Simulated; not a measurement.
# Forms of Hg₂O: one energy to predict

These are results of an electronic-structure code, DFT PBE, scalar-relativistic, plane waves, PAW, not measurements. All cells share a 420 eV cutoff and Γ-centred k meshes spaced at most about 0.3 Å⁻¹ (about 0.25 or finer for metals, 2π included). No spin polarisation.

All energies are static (0 K, no zero-point motion). Rows are sorted by volume; energies count from the lowest form computed. Coordination counts O atoms around Hg (those within 1.25 times the shortest such distance or 1.15 times the sum of covalent radii; a plus sign parts nearer from farther groups; the shortest distance is added where it is long for a bond; a slash parts the counts of unlike sites). The table shows 6 of 8 forms computed.

```csv
row,form,source,atoms,coordination,V (Å³/atom),gap on mesh (eV),ΔE (meV/atom)
1,I4/mmm,invented,3,Hg 4 from 2.7 Å,17.0,0,345
2,P-4m2,invented,3,Hg 2,19.4,0,80
3,C2,invented,3,Hg 1+1,22.5,0,0
4,C2/m,invented,3,Hg 1,22.9,0.45,?
5,Cmcm,invented,6,Hg 1 from 2.8 Å/2,28.2,0.89,14
6,Fmmm,invented,6,Hg 2,29.9,0,78
```

The cell of row 4:

Space group C2/m (No. 12). a = 5.684 Å, b = 6.333 Å, c = 3.818 Å, α = 90.00°, β = 93.23°, γ = 90.00°
```csv
atom,site,symmetry,x,y,z
Hg,4i,m,0.3025,0.0000,0.3167
O,2a,2/m,0.0000,0.0000,0.0000
```

Question: How far above the lowest form does the open row lie?

Answer: 82 meV/atom, which puts it level, within the accuracy, with row 2 and below row 1. Counting O atoms around Hg, row 4 has Hg 1 and the lowest form (row 3) has Hg 1+1.

An observed structure of this formula, if there is one, may be missing.

Weakly bound directions are ill-defined at this level, which has no dispersion term (C2, Cmcm, Fmmm, C2/m), and this can change margins and order among such cells. These runs have no spin–orbit coupling, which can matter for Hg. Kohn–Sham gaps at this level usually fall short of measured ones. The missing spin–orbit coupling can work the other way here. Cells relaxed within their symmetry can be saddle points. Some types were kept out of the candidates beforehand, so the set may lack a known form.
